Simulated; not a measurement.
# Th2SbN2 (La2O2Te type): a single-point run

Aim: a sound single-point run of Th2SbN2 (La2O2Te type). The structure is shown as the input types it.

Method: DFT PBE, scalar-relativistic, plane waves, PAW.

1 further run of the same task is left out (it didn't finish).

## 1. Starting point

Symmetry: I4/mmm, No. 139, tetragonal system. The conventional cell has a = 4.057 Å, b = 4.057 Å, c = 13.884 Å, α = 90.00°, β = 90.00°, γ = 90.00°. Around Th (site symmetry 4mm) lie 4 N at 2.34 Å. N (site symmetry -4m2) has 4 Th at 2.34 Å as nearest neighbours. Sb (site symmetry 4/mmm) has 8 Th at 3.68 Å and 8 N at 4.02 Å and 4 Sb at 4.06 Å as nearest neighbours.

Coordinates:

```
Th N Sb
1.0
    -2.02834    2.02834    6.94209
     2.02834   -2.02834    6.94209
     2.02834    2.02834   -6.94209
Th N Sb
2 2 1
Direct
  0.33340 0.33340 0.00000
  0.66660 0.66660 0.00000
  0.75000 0.25000 0.50000
  0.25000 0.75000 0.50000
  0.00000 0.00000 0.00000
```

## 2. Input and run

Input file input.yaml:

```yaml
crystal:
  lattice:
    - [-2.0283441497, 2.0283441497, 6.9420907764]
    - [2.0283441497, -2.0283441497, 6.9420907764]
    - [2.0283441497, 2.0283441497, -6.9420907764]
  atoms:
    - { symbol: Th, position: [0.333398314, 0.333398314, 0.0] }
    - { symbol: Th, position: [0.666601686, 0.666601686, 0.0] }
    - { symbol: "N", position: [0.75, 0.25, 0.5] }
    - { symbol: "N", position: [0.25, 0.75, 0.5] }
    - { symbol: Sb, position: [0.0, 0.0, 0.0] }
basis:
  ecutwfc: 420
  ecutrho_ratio: 4
kpoints:
  mp_grid: { grid: [1, 1, 1] }
hamiltonian:
  xc: pbe
scf:
  occupations: { method: gaussian, width: 0.05 }
  max_iter: 50
output:
  forces: true
  stress: true
```

Command:

```bash
$ dft run input.yaml --threads 4 --pin off --max-ram 8192MiB --backend cpu --events-out ev --progress --plain --runs-dir out
```

What happens when this is run?

The run converged and reported no error. Convergence says nothing about whether the input makes sense.

In the input, kpoints.mp_grid.grid is [1, 1, 1]. Band dispersion is ignored when only one k-point is used.

The test: set kpoints.mp_grid.grid to [10, 10, 10].

Of two timed runs behind this (inputs of 5 atoms), the shorter took 0.38 s of wall time and the longer 37 s, on 4 threads of Arm Neoverse V2. Among them: PBE single point, 37 s. The hosts were shared, so the times are rough. The program was a development build.
